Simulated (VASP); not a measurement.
A run of VASP 6.6.1:

INCAR

```
PREC     = Accurate       # precision mode
ENCUT    = 520            # plane-wave cutoff, eV
EDIFF    = 1E-7           # SCF threshold, eV
ISMEAR   = -1             # smearing method
SIGMA    = 0.02           # smearing width, eV
LREAL    = False          # projectors in reciprocal space
LASPH    = True           # aspherical terms in the spheres
NELM     = 100            # most SCF steps
ALGO     = Normal         # electronic algorithm
ISIF     = 2              # what is computed and relaxed
LWAVE    = False          # write WAVECAR
LCHARG   = False          # write CHGCAR
GGA      = PS             # functional
NBANDS   = 11             # bands
```

The input KPOINTS:

```
regular mesh
0
Gamma
  6 6 6
```

The input POSCAR:

```
MgSe
1.0
    3.4298717637      0.0000000000      0.0000000000
    0.0000000000      3.4298717637      0.0000000000
    0.0000000000      0.0000000000      3.4298717637
Mg Se
1 1
Direct
    0.0000000000      0.0000000000      0.0000000000
    0.5000000000      0.5000000000      0.5000000000
```

Potentials or basis: VASP PAW PBE potentials, release 64 (Mg, Se).

Command:

```bash
$ cat potpaw_PBE.64/Mg/POTCAR potpaw_PBE.64/Se/POTCAR > POTCAR
$ mpirun -np 1 vasp_std > vasp.out
```

Hardware: 1 thread of Intel(R) Xeon(R) Platinum 8259CL CPU @ 2.50GHz (Skylake/Cascade Lake) (shared host).

**Question.** Estimate the wall time of this run.

**Answer.** Wall time 11 s on 1 thread of Intel(R) Xeon(R) Platinum 8259CL CPU @ 2.50GHz (Skylake/Cascade Lake), on a shared host, peak memory 0.15 GiB. Counts: scf iterations 13, k points 20.
